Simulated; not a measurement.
**Rb₂PdI₂Cl₄, settings compared**

Input:

```yaml
crystal:
  lattice:
    - [-4.129586, 4.129586, 4.430593]
    - [4.129586, -4.129586, 4.430593]
    - [4.129586, 4.129586, -4.430593]
  atoms:
    - { symbol: Cl, position: [0.2043, 0.2043, 0.4086] }
    - { symbol: Cl, position: [0.2043, 0.7957, 0.0] }
    - { symbol: Cl, position: [0.7957, 0.7957, 0.5914] }
    - { symbol: Cl, position: [0.7957, 0.2043, 0.0] }
    - { symbol: Rb, position: [0.25, 0.75, 0.5] }
    - { symbol: Rb, position: [0.75, 0.25, 0.5] }
    - { symbol: I, position: [0.3473, 0.3473, 0.0] }
    - { symbol: I, position: [0.6527, 0.6527, 0.0] }
    - { symbol: Pd, position: [0.0, 0.0, 0.0] }
  symmetry: { tolerance: 0.0003 }
kpoints:
  mp_grid: { grid: [3, 3, 3], shift: [0, 0, 0] }
magnetization:
  spin_polarized: false
scf:
  occupations: { method: fermi_dirac, width: 0.042 }
hamiltonian:
  pseudopotentials: { kind: paw }
  xc: pbe
basis:
  ecutwfc: 420
output:
  forces: true
  stress: true
  eigenvalues: true
```

Run with:

```bash
dft run input.yaml --threads 1 --pin off --max-ram 2560MiB --backend cpu --events-out ev --progress --plain --runs-dir out
```

Origin of the cell: a known structure type with other elements, at an estimated volume, so it need not be a known compound.

Output of this run (shortened):

```
Pseudopotentials: kind: paw
Pseudopotential: Cl, paw, valence charge 7, recommended cutoff 420 eV (normal), Cl.paw
Pseudopotential: Rb, paw, valence charge 9, recommended cutoff 420 eV (normal), Rb.paw
Pseudopotential: I, paw, valence charge 17, recommended cutoff 420 eV (normal), I.paw
Pseudopotential: Pd, paw, valence charge 18, recommended cutoff 420 eV (normal), Pd.paw
Functional definition: PBE
  exchange = pbe_x(kappa = kappa, mu = beta*pi^2/3)
  correlation = pbe_c(beta = beta)
Crystal: 9 atoms, lattice volume = 302.228 Å³
Basis set: ecut = 420 eV, 5875 PW (Γ), exchange–correlation on 100×100×100 points (8 copies of the dense FFT grid, shifted against one another)
Bands: 59, of which v1, the nominal top of the filled ones, is band 49 counted from 1 (48 counted from 0)
Symmetry: 16 space group operations
[… 10 lines left out …]
Initial density: superposition of atomic densities (neutral atoms: chi_scale 0, normalization atom), corrected by the library's trained network
Functional: x = pbe(κ = 0.804, μ = 0.219515), c = pbe(β = 0.066725)
SCF iter   1: F=—  HF=-32860.749186 eV  Δρ=1.41e-3  dr2=8.82e-3  defer=6
SCF iter   2: F=—  HF=-32860.750458 eV  Δρ=9.82e-4  dr2=3.24e-3  defer=16
SCF iter   3: F=—  HF=-32860.750129 eV  Δρ=4.45e-4  dr2=1.03e-3  defer=10
SCF iter   4: F=—  HF=-32860.750078 eV  Δρ=1.38e-4  dr2=8.33e-5  defer=10
SCF iter   5: F=—  HF=-32860.749981 eV  Δρ=5.32e-5  dr2=1.44e-5  defer=10
SCF iter   6: F=—  HF=-32860.749984 eV  Δρ=1.35e-5  dr2=1.20e-6  defer=10
SCF iter   7: F=—  HF=-32860.749984 eV  Δρ=4.32e-6  dr2=1.16e-7  defer=10
SCF iter   8: F=-32860.749985 eV  HF=-32860.749985 eV  Δρ=1.73e-6  dr2=1.17e-8
SCF 1 converged in 8 iterations: F = -32860.749985 eV  dr2 = 1.17e-8
SCF converged after 8 iterations
Free energy (F): -32860.749985 eV
Harris-Foulkes:  -32860.749985 eV  (|F-HF|=8.37e-10)
Internal energy: -32860.749984 eV  (E = F + TS)
E sigma→0 (E₀):  -32860.749984 eV
Entropy (-TS):   -0.000000 eV (-0.000 meV/atom)
Fermi energy:    4.219432 eV
--- Per-component energies (eV) ---
  E_band       = -1461.857788
  E_kinetic    = 1915.046707
  E_local      = -10830.092599  (includes V_loc(G=0)·N_el)
  E_nonlocal   = 494.254156
  E_hartree    = 4702.990987
  E_xc         = -1112.614567
  E_vxc        = -1227.947913  (∫ρ·V_xc dr)
  E_paw        = -21253.085241  (= ΣΔE_a)
  E_vpaw       = -1219.102917  (= ΣTr[D̂ρ^β])
  E_aug_tail   = 0.000540  (compensation charges beyond the density's cutoff)
  E_ewald      = -6777.249967
  E_smearing   = -0.000000  (= −TS)
  Σ components = -32860.749985   (vs F -32860.749985, Δ=0.00e0)
--- Forces (eV/Å), atoms counted from 1 ---
  atom   1  Cl    -0.390991    -0.390991     0.000000
  atom   2  Cl     0.390991    -0.390991     0.000000
  atom   3  Cl     0.390991     0.390991     0.000000
  atom   4  Cl    -0.390991     0.390991     0.000000
  atom   5  Rb     0.000000    -0.000000     0.000000
  atom   6  Rb     0.000000     0.000000     0.000000
  atom   7  I     -0.000000    -0.000000    -0.950615
  atom   8  I      0.000000    -0.000000     0.950615
  atom   9  Pd     0.000000     0.000000     0.000000
  max |Σ_I F_I| component: 2.22e-16 eV/Å
--- Stress (GPa, compression-positive) ---
       -1.430305       0.000000       0.000000
        0.000000      -1.430305       0.000000
       -0.000000       0.000000       1.629565
  P = ⅓ Tr σ = -0.4103 GPa (-4.103 kbar)
```

The same input was run again with these changes:

1. `hamiltonian.dispersion` default → d3bj; `basis.xc_grid` default → 3
2. `hamiltonian.xc` pbe → rpbe
3. `basis.ecutrho_ratio` default → 6; `magnetization` { spin_polarized: false } → { spin_polarized: true } (starts: small); `scf.eigensolver.kind` default → davidson; `basis.precision` default → f64; typed moments: Cl1 0.2, Cl2 0.2, Cl3 0.2, Cl4 0.2, Rb5 0.2, Rb6 0.2, I7 0.2, I8 0.2, Pd9 0.2
4. `kpoints.mp_grid` misspelt as mp_grids; `scf.max_iter` default → 80

```
 run            end  SCF iterations  P (GPa)  max force component (eV/Å)  moment (μB)  ΔE(σ→0) (meV/atom)
base      converged               8    -0.41                       0.951            –                   0
   1      converged               8    -1.50                       0.966            –                   –
   2      converged               8     1.20                       0.920            –                   –
   3      converged              14    -0.41                       0.951         0.00                0.00
   4  input refused               0        –                           –            –                   –
```

Energies are compared only where functional, datasets, charge and starting cell are the same.

Caveats of the base run: no spin-orbit coupling, though heavy elements are present.

Run 2: forces of this functional can be a tenth off on datasets made under PBE.
Run 3: a starting moment was lost.

The base run ran for 5.3 s on 1 thread of Intel(R) Xeon(R) Platinum 8488C (Sapphire Rapids) (shared host), peak memory 0.69 GiB, from the program's own first density.
